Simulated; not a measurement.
ScAlN2 as one 4-atom ordering (P3m1) on the wurtzite lattice, relaxed with r2SCAN: the symmetry is P3m1 (No. 156, trigonal); conventional cell a = 3.322 Å, c = 5.167 Å, 12.35 Å³ an atom. Around Al lie 4 N at 1.88–1.98 Å; around Sc lie 4 N at 2.02–2.16 Å; around N lie 1 Al at 1.88 Å and 3 Sc at 2.02 Å; around N lie 3 Al at 1.98 Å and 1 Sc at 2.16 Å. One-shot G0W0@PBE in a PAW code on a 6×6×4 mesh (contour deformation, no spin-orbit coupling), from a PBE gap of 3.213 eV over the mesh points (the G0W0 gap is indirect on the mesh); the number N of bands summed and the screening cutoff rise together. The calculation is spin-unpolarised, and the structure need not be a phase that has been made.

```csv
N,cutoff (eV),1000/N,G0W0 gap (eV)
92,80,10.870,3.961
197,140,5.076,4.154
```

**Question.** Lay a straight line in 1000/N through these rows.

**Answer.** The slope is -0.0333 eV per unit of 1000/N and the intercept 4.323 eV.

**Question.** Predict the gap at N = 353 (210 eV).

**Answer.** 4.323 + (-0.0333) × 2.833 = 4.229 eV; the run gives 4.224 eV, -0.005 eV from the line.

**Question.** With that run's result added, what limit do the last two rows suggest?

**Answer.** Their slope is (4.224 − 4.154)/(2.833 − 5.076) = -0.0312, which meets 1/N = 0 at 4.31 eV, against 4.323 eV from the first line. The two lines nearly agree; the k mesh isn't extrapolated.

Run times: 3 timed runs behind this (inputs of 4 atoms) needed 61 s to 22 min of wall time each, on 2 threads of Arm Neoverse V1. Launch command: `dft run input.yaml --threads 2 --pin off --max-ram 3686MiB --backend cpu --events-out ev --progress --plain --runs-dir out`. The hosts were shared with other jobs. The program was a development build.
